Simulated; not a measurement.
## LaNi$_{2}$P$_{2}$ under several functionals and dispersion corrections (calculated)

Starting cell:

```yaml
crystal:
  lattice:
    - [-2.00198, 2.00198, 4.82331]
    - [2.00198, -2.00198, 4.82331]
    - [2.00198, 2.00198, -4.82331]
  atoms:
    - { symbol: La, position: [0.00000, 0.00000, 0.00000] }
    - { symbol: Ni, position: [0.75000, 0.25000, 0.50000] }
    - { symbol: Ni, position: [0.25000, 0.75000, 0.50000] }
    - { symbol: P, position: [0.36866, 0.36866, 0.00000] }
    - { symbol: P, position: [0.63134, 0.63134, 0.00000] }
```

Plane waves and PAW, scalar-relativistic (no spin–orbit coupling), 8×8×8 k-mesh. Spin-polarised, with starting moments of only 0.05 μB, left from an earlier run whose moments had collapsed. In the setting of the table the starting cell (space group I4/mmm) has 5.593 × 5.593 × 5.593 Å, angles 138.1 / 138.1 / 60.8°. Each functional was followed to zero pressure with shape and atoms relaxed, then fitted over four more volumes within ±4 % of it.

Question: What cell, stiffness and gap does each give?

Answer: 
```
functional  V0 (Å³/atom)                                                   cell  B0 (GPa)  B′ from the pressures               gap on the mesh  largest moment in an atom's sphere (μB)  cutoff (eV)
  PBE + D4         15.00  5.519 × 5.519 × 5.519 Å, angles 137.8 / 137.8 / 61.2°       133                      –  zero (metallic on this mesh)                                     none          420
    PBEsol         14.92  5.516 × 5.516 × 5.516 Å, angles 137.9 / 137.9 / 61.0°       134                    6.2  zero (metallic on this mesh)                                     none          420
```

All end without moments, so cell, stiffness and gap are those of the non-magnetic state; with so small a start a magnetic state isn't ruled out. B′ is left blank where a third-order fit to these five points leaves it in doubt. Of 3 runs of this kind 1 is left out: 1 is in doubt (a loose fit, a gap or moment that comes and goes along the fit, no cell at zero pressure, a state that may not be the lowest or a known fault).

Caveats: the cell was built on a prototype listed for this compound, which may not be its ambient form.

Points behind the fit for PBEsol:

```csv
V (Å³/atom),E − Emin (meV/atom),P (GPa)
14.324,10.81,6.21
14.622,2.46,2.84
14.921,0.00,-0.03
15.219,2.36,-2.53
15.517,9.16,-4.72
```

Time and hardware: 14 of the runs behind this (inputs of 5 atoms) took 8.5 to 33 s of wall time each (median 27 s), on 8 threads of Arm Neoverse V2. For example: PBE single point, 18 s; PBEsol fixed-volume relaxation (6 runs), 21 to 32 s each; PBE fixed-volume relaxation, 27 s. Launch command: `dft run input.yaml --threads 8 --pin off --max-ram 12288MiB --backend cpu --events-out ev --progress --plain --runs-dir out`. Each time covers all that its run computed. The hosts were shared, and the program was a development build.
